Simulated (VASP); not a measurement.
# PbF₂: deformation potentials

PbF₂, Fm-3m (no. 225), 3 atoms in the cell. LDA, deformation potentials by finite strains; PAW potentials Pb_d, F (LDA set).

Variation: hydrostatic, xx deformation; Step (strain; for the hydrostatic kind the relative change of volume): 0.01; Strains: hydrostatic, xx.

## Input

INCAR.step1:
```
SYSTEM = PbF2
ALGO = Normal ; EDIFF = 1E-8
EDIFFG = -0.001 ; EFERMI = MIDGAP
ENCUT = 520 ; GGA = CA
IBRION = 2 ; ISIF = 3
ISMEAR = 0 ; LASPH = .TRUE.
LCHARG = .FALSE. ; LREAL = .FALSE.
LWAVE = .FALSE. ; NELM = 100
NSW = 60 ; PREC = Accurate
SIGMA = 0.01
```

INCAR.step2, as INCAR.step1 but for:
```
- EDIFFG = -0.001
- IBRION = 2
- ISIF = 3
- NSW = 60
+ ISYM = 0
+ NBANDS = 22
```

INCAR.step3, as INCAR.step2 but for:
```
- ISYM = 0
- NBANDS = 22
+ EDIFFG = -0.001
+ IBRION = 2
+ ISIF = 2
+ NSW = 40
```

INCAR.step4, as INCAR.step3 but for:
```
- EDIFFG = -0.001
- IBRION = 2
- ISIF = 2
- NSW = 40
+ ICORELEVEL = 1
+ NBANDS = 22
```

KPOINTS.step1:
```
k-points
0
Gamma
  9 9 9
```

KPOINTS.step2:
```
k-points
0
Gamma
  8 8 8
```

KPOINTS.step3:
```
k-points
0
Gamma
  7 7 7
```

KPOINTS_OPT:
```
Gamma, valence top, conduction bottom
7
Reciprocal
 0.0000000000  0.0000000000  0.0000000000 1
-0.2500000000  0.5000000000  0.2500000000 1
 0.2500000000 -0.2500000000  0.5000000000 1
 0.5000000000  0.2500000000 -0.2500000000 1
 0.5000000000  0.5000000000  0.0000000000 1
 0.0000000000  0.5000000000  0.5000000000 1
 0.5000000000  0.0000000000  0.5000000000 1
```

POSCAR.step1:
```
PbF2
1.0
    0.0000000000      2.9636600000      2.9636600000
    2.9636600000      0.0000000000      2.9636600000
    2.9636600000      2.9636600000      0.0000000000
Pb F
1 2
Direct
    0.0000000000      0.0000000000      0.0000000000
    0.7500000000      0.7500000000      0.7500000000
    0.2500000000      0.2500000000      0.2500000000
```

POSCAR.step2:
```
Pb F
 1.0000000000000000
     0.0000000000000000    2.9066368356430856    2.9066368356430856
     2.9066368356430856    0.0000000000000000    2.9066368356430856
     2.9066368356430856    2.9066368356430856   -0.0000000000000000
 Pb  F
   1   2
Direct
  0.0000000000000000  0.0000000000000000 -0.0000000000000000
  0.7500000000000000  0.7500000000000000  0.7500000000000000
  0.2500000000000000  0.2500000000000000  0.2500000000000000
```

POSCAR.step3:
```
Pb F
 1.0000000000000000
     0.0000000000000000    2.8969641762461014    2.8969641762461014
     2.8969641762461014    0.0000000000000000    2.8969641762461014
     2.8969641762461014    2.8969641762461014   -0.0000000000000000
 Pb  F
   1   2
Direct
  0.0000000000000000  0.0000000000000000 -0.0000000000000000
  0.7499999999999998  0.7499999999999998  0.7500000000000003
  0.2500000000000000  0.2500000000000000  0.2500000000000001
```

POSCAR.step4:
```
Pb F
   1.00000000000000
     0.0000000000000000    2.8969641762461014    2.8969641762461014
     2.8969641762461014    0.0000000000000000    2.8969641762461014
     2.8969641762461014    2.8969641762461014    0.0000000000000000
  Pb              F
     1     2
Direct
     0.0000000000000000    0.0000000000000000    0.0000000000000000
     0.7500000000000000    0.7500000000000000    0.7500000000000000
     0.2500000000000000    0.2500000000000000    0.2500000000000000
```

POSCAR.step5:
```
Pb F
 1.0000000000000000
     0.0000000000000000    2.9163417910348137    2.9163417910348137
     2.9163417910348137    0.0000000000000000    2.9163417910348137
     2.9163417910348137    2.9163417910348137   -0.0000000000000000
 Pb  F
   1   2
Direct
  0.0000000000000000  0.0000000000000000 -0.0000000000000000
  0.7500000000000001  0.7500000000000001  0.7499999999999998
  0.2500000000000000  0.2500000000000000  0.2499999999999999
```

POSCAR.step6:
```
Pb F
   1.00000000000000
     0.0000000000000000    2.9163417910348137    2.9163417910348137
     2.9163417910348137    0.0000000000000000    2.9163417910348137
     2.9163417910348137    2.9163417910348137    0.0000000000000000
  Pb              F
     1     2
Direct
     0.0000000000000000    0.0000000000000000    0.0000000000000000
     0.7500000000000000    0.7500000000000000    0.7500000000000000
     0.2500000000000000    0.2500000000000000    0.2500000000000000
```

POSCAR.step7:
```
Pb F
 1.0000000000000000
     0.0000000000000000    2.9066368356430856    2.9066368356430856
     2.8775704672866547    0.0000000000000000    2.9066368356430856
     2.8775704672866547    2.9066368356430856    0.0000000000000000
 Pb  F
   1   2
Direct
  0.0000000000000000  0.0000000000000000  0.0000000000000000
  0.7500000000000000  0.7500000000000000  0.7500000000000000
  0.2500000000000000  0.2500000000000000  0.2500000000000000
```

POSCAR.step8:
```
Pb F
   1.00000000000000
     0.0000000000000000    2.9066368356430856    2.9066368356430856
     2.8775704672866547    0.0000000000000000    2.9066368356430856
     2.8775704672866547    2.9066368356430856    0.0000000000000000
  Pb              F
     1     2
Direct
     0.0000000000000000    0.0000000000000000    0.0000000000000000
     0.7500000000000000    0.7500000000000000    0.7500000000000000
     0.2500000000000000    0.2500000000000000    0.2500000000000000
```

POSCAR.step9:
```
Pb F
 1.0000000000000000
     0.0000000000000000    2.9066368356430856    2.9066368356430856
     2.9357032039995166    0.0000000000000000    2.9066368356430856
     2.9357032039995166    2.9066368356430856    0.0000000000000000
 Pb  F
   1   2
Direct
  0.0000000000000000  0.0000000000000000 -0.0000000000000000
  0.7500000000000000  0.7499999999999997  0.7500000000000000
  0.2500000000000000  0.2500000000000000  0.2500000000000000
```

POSCAR.step10:
```
Pb F
   1.00000000000000
     0.0000000000000000    2.9066368356430856    2.9066368356430856
     2.9357032039995166    0.0000000000000000    2.9066368356430856
     2.9357032039995166    2.9066368356430856    0.0000000000000000
  Pb              F
     1     2
Direct
     0.0000000000000000    0.0000000000000000    0.0000000000000000
     0.7500000000000000    0.7500000000000000    0.7500000000000000
     0.2500000000000000    0.2500000000000000    0.2500000000000000
```

Commands (each step's output is kept before the next begins):
```
cat potpaw_LDA.64/Pb_d/POTCAR potpaw_LDA.64/F/POTCAR > POTCAR
cp INCAR.step1 INCAR
cp KPOINTS.step1 KPOINTS
cp POSCAR.step1 POSCAR
mpirun -np 2 vasp_std > vasp.out
cp CONTCAR POSCAR
cp INCAR.step2 INCAR
cp KPOINTS.step2 KPOINTS
cp POSCAR.step2 POSCAR
mpirun -np 2 vasp_std > vasp.out
cp INCAR.step3 INCAR
cp KPOINTS.step3 KPOINTS
cp POSCAR.step3 POSCAR
mpirun -np 2 vasp_std > vasp.out
cp INCAR.step4 INCAR
cp POSCAR.step4 POSCAR
mpirun -np 2 vasp_std > vasp.out
cp INCAR.step3 INCAR
cp POSCAR.step5 POSCAR
mpirun -np 2 vasp_std > vasp.out
cp INCAR.step4 INCAR
cp POSCAR.step6 POSCAR
mpirun -np 2 vasp_std > vasp.out
cp INCAR.step3 INCAR
cp POSCAR.step7 POSCAR
mpirun -np 2 vasp_std > vasp.out
cp INCAR.step4 INCAR
cp POSCAR.step8 POSCAR
mpirun -np 2 vasp_std > vasp.out
cp INCAR.step3 INCAR
cp POSCAR.step9 POSCAR
mpirun -np 2 vasp_std > vasp.out
cp INCAR.step4 INCAR
cp POSCAR.step10 POSCAR
mpirun -np 2 vasp_std > vasp.out
```

## Result

- Gap deformation potential per relative change of volume (eV): 0.46
- The same for the direct gap at Gamma per relative change of volume (eV): -7.25
- Gap deformation potential per strain xx, mean over the states that are equal without strain (eV): 0.46
- The same for the direct gap at Gamma per strain xx, mean over the states that are equal without strain (eV): -7.25

Shift of the valence top, mean over its states that are equal at rest, against the deepest core levels (eV):

| k point | per relative change of volume | per strain xx |
|---|---|---|
| -0.250 0.500 0.250 | -3.79 | -2.67 |
| 0.250 -0.250 0.500 | -3.79 | -2.67 |
| 0.500 0.250 -0.250 | -3.79 | -6.06 |

Shift of the conduction bottom, mean over its states that are equal at rest, against the deepest core levels (eV):

| k point | per relative change of volume | per strain xx |
|---|---|---|
| 0.500 0.500 0.000 | -3.34 | -4.34 |
| 0.000 0.500 0.500 | -3.34 | -1.34 |
| 0.500 0.000 0.500 | -3.34 | -4.34 |

Limits: Runs without spin-orbit coupling miss its shifts and splittings of the bands, which are large with heavy elements; shifts of single edges take the deepest core levels as the reference, which a strain moves a little too.

VASP 6.6.1 took 267 s on 2 cores (Intel Xeon Platinum 8259CL @ 2.50GHz (Skylake/Cascade Lake)), a shared host.
